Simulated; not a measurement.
LaN placed in the structure of BP (space group No. 216): a relaxation of cell and atoms in a plane-wave code (PBEsol). It starts from a supercell of the PBEsol minimum, slightly strained and with each coordinate displaced at random by about 0.06 Å.

```yaml
crystal:
  lattice:
    - [-0.1087667436, 5.5204107364, 5.5434184492]
    - [5.4937586961, -0.057387209, 5.4920389145]
    - [5.4970537264, 5.472326232, -0.0606822392]
  atoms:
    - { symbol: La, position: [0.0097804081, -0.0078502855, 0.0067407541] }
    - { symbol: "N", position: [0.1309168838, 0.1278343604, 0.1141496141] }
    - { symbol: La, position: [-0.0007033798, -0.004118673, 0.5015011102] }
    - { symbol: "N", position: [0.1272476457, 0.1090706649, 0.6172267269] }
    - { symbol: La, position: [-0.0106815824, 0.5018657669, -0.0006768075] }
    - { symbol: "N", position: [0.1115154071, 0.6089366632, 0.1354231104] }
    - { symbol: La, position: [0.0122001026, 0.5023883453, 0.4995032388] }
    - { symbol: "N", position: [0.1081124977, 0.6181037914, 0.6174275775] }
    - { symbol: La, position: [0.5081953513, 0.0114293817, -0.0144721345] }
    - { symbol: "N", position: [0.6345573322, 0.1209191176, 0.1161402236] }
    - { symbol: La, position: [0.4964526032, 0.0035047153, 0.5006395789] }
    - { symbol: "N", position: [0.6379409811, 0.1296128135, 0.5988185387] }
    - { symbol: La, position: [0.4917227997, 0.5103240904, -0.0165792114] }
    - { symbol: "N", position: [0.6267394767, 0.6047339702, 0.1288241376] }
    - { symbol: La, position: [0.5000925966, 0.4994938665, 0.4923283154] }
    - { symbol: "N", position: [0.6187262834, 0.6143577678, 0.6310411708] }
kpoints:
  mp_grid: { grid: [4, 4, 4] }
hamiltonian:
  xc: pbesol
scf:
  occupations: { method: fermi_dirac, width: 0.05 }
relax:
  f_tol: 0.01
  cell: {}
  max_steps: 120
```

The trajectory has 6 recorded frames, each with positions in Å and forces in eV/Å. The last, and any step after a large change of cell, is solved on a basis re-selected at its cell; pressure is positive in compression.

Step 1: energy 0.0 meV/atom from step 1, largest force component 2.686 eV/Å, pressure +1.42 GPa
```xyz
16
Lattice="-0.1088 5.5204 5.5434 5.4938 -0.0574 5.4920 5.4971 5.4723 -0.0607" Properties=species:S:1:pos:R:3:forces:R:3 pbc="T T T"
La   -0.0071    0.0913    0.0107   -0.3757   -0.8975   -0.3757
N     1.3155    1.3400    1.4209   -0.1340    0.5646    0.2726
La    2.7342    2.7407   -0.0570   -0.5251   -0.3800    0.4717
N     3.9783    4.0739    1.2670    0.6885    0.9073    0.3250
La    2.7546   -0.0915    2.6971   -0.2766    0.2415   -0.0884
N     4.0777    1.3217    3.9543    0.0555   -0.1859    1.1248
La    5.5045    2.7720    2.7965   -1.4560   -1.6692   -2.6856
N     6.7780    3.9401    3.9565    1.2989    1.7087    1.7147
La   -0.0720    2.7256    2.8808   -0.1888    0.1952   -0.6269
N     1.2337    4.1316    4.1747    0.1184   -0.0766   -0.0491
La    2.7173    5.4801    2.7409   -0.9637   -0.3344   -0.1291
N     3.9344    6.7912    4.2119    0.7753    0.3037   -0.5124
La    2.6590    2.5945    5.5296    0.1767    0.9879   -0.8007
N     3.9622    4.1301    6.7877    0.6003   -0.7670    0.5622
La    5.3961    5.4262    5.4856    0.2157   -0.1237    0.0154
N     6.7767    6.8336    6.7656   -0.0095   -0.4748    0.7815
```

Step 2: energy -43.3 meV/atom from step 1, largest force component 0.849 eV/Å, pressure +0.42 GPa
```xyz
16
Lattice="-0.0766 5.5109 5.5263 5.5189 -0.0531 5.5032 5.5190 5.4880 -0.0532" Properties=species:S:1:pos:R:3:forces:R:3 pbc="T T T"
La   -0.0166   -0.0352   -0.0118   -0.4146    0.5054    0.0796
N     1.2620    1.3678    1.4200    0.7307   -0.0829   -0.1694
La    2.7336    2.7268    0.0326   -0.4416   -0.1276   -0.7906
N     4.0362    4.1906    1.3008    0.1240   -0.3832    0.2837
La    2.7508   -0.0373    2.7104   -0.4179   -0.2990    0.3160
N     4.1186    1.3023    4.0979   -0.0719    0.1989   -0.1830
La    5.4968    2.6963    2.6315   -0.2806   -0.1099    0.2052
N     6.7898    3.9735    3.9987    0.5181    0.4090    0.4379
La   -0.0810    2.7693    2.7633   -0.4505   -0.8317    0.1698
N     1.2428    4.0916    4.1213    0.4138    0.1246    0.3210
La    2.6266    5.4632    2.7610    0.6465    0.4412   -0.1525
N     4.0575    6.8351    4.1256   -0.1482   -0.0335    0.4447
La    2.6796    2.7252    5.4748    0.4168   -0.3411   -0.0336
N     4.0946    4.0504    6.8881   -0.4271    0.4491   -0.2035
La    5.4578    5.4218    5.5172    0.0712   -0.0173   -0.8488
N     6.8878    6.8111    6.7977   -0.2688    0.0981    0.1235
```

Question: How does the relaxation go on, and where does it end?

Answer:
Step 3: energy -61.4 meV/atom from step 1, largest force component 0.014 eV/Å, pressure +0.20 GPa
```xyz
16
Lattice="-0.0037 5.5348 5.5414 5.5488 -0.0021 5.5400 5.5484 5.5331 -0.0018" Properties=species:S:1:pos:R:3:forces:R:3 pbc="T T T"
La   -0.0431   -0.0203   -0.0165   -0.0005    0.0008   -0.0003
N     1.3437    1.3617    1.3736   -0.0021   -0.0040   -0.0076
La    2.7280    2.7440   -0.0164    0.0081    0.0011    0.0034
N     4.1144    4.1335    1.3656    0.0032   -0.0137    0.0016
La    2.7329   -0.0273    2.7509    0.0006    0.0006    0.0033
N     4.1198    1.3590    4.1331    0.0024    0.0001   -0.0003
La    5.5052    2.7419    2.7443   -0.0033   -0.0020    0.0081
N     6.8905    4.1206    4.1304    0.0024    0.0088    0.0109
La   -0.0440    2.7418    2.7614   -0.0028    0.0008   -0.0064
N     1.3418    4.1282    4.1435    0.0051    0.0004    0.0011
La    2.7294    5.5117    2.7569    0.0048    0.0002    0.0007
N     4.1164    6.8922    4.1490   -0.0016   -0.0008   -0.0117
La    2.7337    2.7411    5.5226    0.0001    0.0066    0.0005
N     4.1213    4.1220    6.9114   -0.0036    0.0013   -0.0017
La    5.5072    5.5047    5.5241    0.0000    0.0026   -0.0025
N     6.8964    6.8918    6.9060   -0.0129   -0.0028    0.0009
```

Step 4: energy -61.4 meV/atom from step 1, largest force component 0.002 eV/Å, pressure -0.09 GPa
```xyz
16
Lattice="-0.0047 5.5454 5.5486 5.5469 -0.0026 5.5465 5.5471 5.5435 -0.0028" Properties=species:S:1:pos:R:3:forces:R:3 pbc="T T T"
La   -0.0423   -0.0238   -0.0165    0.0002    0.0004    0.0003
N     1.3440    1.3624    1.3710   -0.0001   -0.0005   -0.0005
La    2.7312    2.7477   -0.0177    0.0001    0.0002    0.0001
N     4.1173    4.1347    1.3692    0.0003   -0.0013    0.0001
La    2.7314   -0.0258    2.7564    0.0005    0.0003   -0.0001
N     4.1176    1.3610    4.1431   -0.0001   -0.0002    0.0008
La    5.5048    2.7463    2.7547    0.0003    0.0004    0.0005
N     6.8910    4.1325    4.1419   -0.0001   -0.0004    0.0007
La   -0.0444    2.7482    2.7585    0.0003   -0.0001    0.0005
N     1.3418    4.1351    4.1456   -0.0002   -0.0005   -0.0010
La    2.7290    5.5203    2.7568    0.0005    0.0001    0.0005
N     4.1153    6.9065    4.1447    0.0000    0.0000   -0.0018
La    2.7292    2.7470    5.5310    0.0004   -0.0001    0.0004
N     4.1157    4.1328    6.9185   -0.0009    0.0012   -0.0007
La    5.5027    5.5184    5.5298   -0.0004    0.0001    0.0003
N     6.8891    6.9051    6.9167   -0.0007    0.0005    0.0001
```

Step 5: energy -61.4 meV/atom from step 1, largest force component 0.000 eV/Å, pressure 0.00 GPa
```xyz
16
Lattice="-0.0048 5.5440 5.5470 5.5446 -0.0027 5.5450 5.5448 5.5420 -0.0028" Properties=species:S:1:pos:R:3:forces:R:3 pbc="T T T"
La   -0.0421   -0.0242   -0.0165   -0.0002    0.0001    0.0000
N     1.3435    1.3619    1.3704    0.0001    0.0000    0.0000
La    2.7303    2.7468   -0.0178    0.0000    0.0000    0.0000
N     4.1159    4.1330    1.3689    0.0001   -0.0001    0.0000
La    2.7302   -0.0256    2.7560    0.0001    0.0000    0.0000
N     4.1159    1.3605    4.1427    0.0000   -0.0001    0.0002
La    5.5026    2.7454    2.7545    0.0000    0.0000    0.0000
N     6.8883    4.1315    4.1413    0.0000    0.0000    0.0001
La   -0.0445    2.7477    2.7572   -0.0001   -0.0001    0.0001
N     1.3412    4.1338    4.1439    0.0000   -0.0001   -0.0001
La    2.7279    5.5188    2.7557    0.0001    0.0000    0.0000
N     4.1136    6.9048    4.1426    0.0001    0.0000   -0.0002
La    2.7278    2.7463    5.5295    0.0001    0.0000    0.0000
N     4.1136    4.1323    6.9163   -0.0001    0.0003    0.0000
La    5.5002    5.5173    5.5282   -0.0001    0.0000   -0.0001
N     6.8859    6.9034    6.9149    0.0000    0.0001    0.0001
```

Step 6: energy -61.6 meV/atom from step 1, largest force component 0.000 eV/Å, pressure +0.01 GPa
```xyz
16
Lattice="-0.0048 5.5440 5.5470 5.5446 -0.0027 5.5450 5.5448 5.5420 -0.0028" Properties=species:S:1:pos:R:3:forces:R:3 pbc="T T T"
La   -0.0421   -0.0242   -0.0165   -0.0001    0.0001    0.0001
N     1.3435    1.3619    1.3704    0.0001   -0.0001   -0.0001
La    2.7303    2.7468   -0.0178   -0.0001    0.0002    0.0001
N     4.1159    4.1330    1.3689    0.0001   -0.0002   -0.0001
La    2.7302   -0.0256    2.7560    0.0000    0.0001    0.0001
N     4.1159    1.3605    4.1427    0.0000   -0.0002    0.0001
La    5.5026    2.7454    2.7545    0.0001    0.0001    0.0001
N     6.8883    4.1315    4.1413    0.0000   -0.0001    0.0000
La   -0.0445    2.7477    2.7572    0.0000    0.0001    0.0002
N     1.3412    4.1338    4.1439    0.0000   -0.0002   -0.0002
La    2.7279    5.5188    2.7557    0.0001    0.0001    0.0001
N     4.1136    6.9048    4.1426    0.0000   -0.0001   -0.0003
La    2.7278    2.7463    5.5295    0.0001    0.0001    0.0000
N     4.1136    4.1323    6.9163   -0.0001    0.0001   -0.0001
La    5.5002    5.5173    5.5282    0.0000    0.0000    0.0001
N     6.8859    6.9034    6.9149   -0.0001    0.0000    0.0000
```

In 5 steps the volume changed by +0.3 %; between the first SCF and the last, each on a basis chosen for its cell, the energy fell by 61.6 meV an atom. Final cell: the symmetry is F-43m (No. 216, cubic); conventional cell a = 5.546 Å, 21.33 Å³ an atom. La is surrounded by 4 N at 2.40 Å; N is surrounded by 4 La at 2.40 Å.

Wall time 2.3 min on 1 × NVIDIA H100 80GB HBM3 with 2 threads of AMD EPYC 7R13 Processor (Zen 3), with other jobs on the host, load about 0.8 per core; peak host memory 1.3 GiB.

The cell comes from a prototype generator: it can be a known phase or a hypothetical one. Spin polarisation is off.
